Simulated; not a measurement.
## Fe started on a Li site in rocksalt LiF, 64 atoms, charge +1

All numbers come from an electronic-structure code (PAW, plane waves, no spin–orbit coupling) at the single k point (¼, ¼, ¼) without its symmetry partners. The atoms were relaxed with PBEsol in a fixed cell; other functionals are single points on those atoms unless said otherwise. The valence top and gap of the host come from its small cell on a dense mesh, with the band extrema sought between the mesh points, lined up by the mean potential, PBEsol gap 9.05 eV, HSE06 gap 11.54 eV, r²SCAN gap 10.20 eV. The charge correction uses an assumed dielectric constant of 9.0.

Cell: a = 8.015 Å, b = 8.015 Å, c = 8.015 Å, α = 90.00°, β = 90.00°, γ = 90.00°.

Nearest atoms after relaxation, from the placed atom (for vacancies from the middle of the vacant sites): F at 1.95 Å, F at 1.95 Å, F at 1.95 Å, F at 1.95 Å, F at 1.95 Å, F at 1.95 Å, Li at 2.90 Å, Li at 2.90 Å.

Chemical potentials μ are those of reference phases of the elements at zero temperature by the same functional (the usual solids, diamond for C, grey Sn, and the molecules H2, N2, O2, F2, Cl2, Br2 and S8).

| functional | E(defect) − E(host) − Σ nμ + q·E_VBM (eV) | monopole (eV) | alignment (eV) | formation energy at E_F = VBM (eV) | moment (μB) | wall time, shared host |
| --- | --- | --- | --- | --- | --- | --- |
| PBEsol | 1.02 | 0.28 | 0.31 | 1.61 | 0 (no spin) | 15 s on NVIDIA H100 (relaxation) |
| HSE06 | -1.89 | 0.28 | 0.32 | -1.29 | 0 (no spin) | 40 s on NVIDIA H100 |
| r²SCAN | -0.08 | 0.28 | 0.32 | 0.52 | 0 (no spin) | 9.8 s on NVIDIA H100 |

Problem. How does the monopole term follow by hand for this cubic cell?

Solution. q²·α·e²/(4πε₀)/(2εL) with the Madelung constant α = 2.837 and e²/4πε₀ = 14.40 eV·Å: 1 × 2.837 × 14.40 / (2 × 9.0 × 8.015) = 0.28 eV.

HSE06 one-electron levels near the gap (the ten most localised at most), from the host's valence top, not corrected for the charge's images:

```tsv
level (eV)	spin	filling	atoms sharing it	element of the atom with most weight
3.70	both	2.00	1.3	Fe
3.70	both	2.00	1.3	Fe
3.70	both	2.00	1.3	Fe
9.22	both	0.00	1.4	Fe
9.22	both	0.00	1.4	Fe
11.80	both	0.00	46.7	spread
```

r²SCAN one-electron levels near the gap (the ten most localised at most), from the host's valence top, not corrected for the charge's images:

```csv
level (eV),spin,filling,atoms sharing it,element of the atom with most weight
-0.21,both,2.00,24.9,spread
-0.19,both,2.00,14.0,F
-0.17,both,2.00,26.0,spread
-0.05,both,2.00,19.6,spread
-0.05,both,2.00,19.6,spread
4.33,both,2.00,1.3,Fe
4.33,both,2.00,1.3,Fe
4.33,both,2.00,1.3,Fe
6.95,both,0.00,1.4,Fe
6.96,both,0.00,1.4,Fe
```

All elements are taken at their own reference at once; growth conditions shift these energies, within the limits that competing phases set.

The runs had no spin; a d shell or close levels can favour a state with a moment.

One k point and a cell of this size can leave errors of several tenths of an eV in such numbers.
